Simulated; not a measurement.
The calculation used DFT PBE, scalar-relativistic, plane waves, PAW. All cells share a 420 eV cutoff and Γ-centred k meshes spaced at most about 0.3 Å⁻¹ (about 0.25 or finer for metals, 2π included). No spin polarisation.

These are static total energies at zero pressure.

Compare these two cells of MgH2Ir2, each relaxed at this level.

1.

```
CELL_PARAMETERS angstrom
2.82724 0.00000 0.00000
-1.41362 2.44847 0.00000
0.00000 0.00000 8.32437
ATOMIC_POSITIONS crystal
Mg 0.00000 0.00000 0.00000
H 0.33333 0.66667 0.23567
H 0.66667 0.33333 0.76433
Ir 0.00000 0.00000 0.33520
Ir 0.00000 0.00000 0.66480
```

2.

```
CELL_PARAMETERS angstrom
4.31248 0.00000 0.00000
-2.15624 3.73472 0.00000
0.00000 0.00000 3.44069
ATOMIC_POSITIONS crystal
Mg 0.00000 0.00000 0.00000
H 0.33333 0.66667 0.23244
H 0.66667 0.33333 0.76756
Ir 0.66667 0.33333 0.27081
Ir 0.33333 0.66667 0.72920
```

Question: Which would you expect to be lower, and how large is the difference?

Answer: Cell 2 is lower, by 26 meV/atom. Cell 1 has space group P-3m1 (No. 164), 11.5 Å³/atom and no gap on its mesh; cell 2 has space group P-3m1 (No. 164), 11.1 Å³/atom and no gap. Counting H atoms around Ir and Mg (those within 1.25 times the shortest such distance or 1.15 times the sum of covalent radii; the shortest distance is added where it is long for a bond), cell 1 has Mg 6 from 2.6 Å, Ir 3 and cell 2 has Mg 6 from 2.6 Å, Ir 2. The denser one is the lower, and pressure would at first widen the difference. Even the lower one lies +0.34 eV/atom against the reference forms of the elements (uncorrected), so neither is stable at this level. In cell 1, Mg has 6 H at 2.55 Å, 2 Ir at 2.79 Å and 6 Mg at 2.83 Å; H is surrounded by 3 Ir at 1.83 Å and 3 Mg at 2.55 Å; around Ir lie 3 H at 1.83 Å, 7 Ir at 2.74–2.83 Å and 1 Mg at 2.79 Å. In cell 2, Mg has 6 H at 2.62 Å and 6 Ir at 2.66 Å; H has 2 Ir at 1.71–1.73 Å, 3 Ir at 2.49 Å and 3 Mg at 2.62 Å; Ir has 2 H at 1.71–1.73 Å, 3 H at 2.49 Å and 3 Mg at 2.66 Å. Both come from invented guesses. The lowest form computed isn't among them: it has space group I4/mmm (No. 139), 12.3 Å³/atom and lies 247 meV/atom below the best shown.

The k mesh leaves some 4 meV/atom of noise in the energy of each metallic cell. Spin–orbit coupling, which can matter for Ir, is left out. With hydrogen, zero-point motion can shift such differences by 10 meV/atom or more. Cells relaxed within their symmetry can be saddle points. Some structure types and database cells were kept out of the candidates from the start, so a known form may be missing.
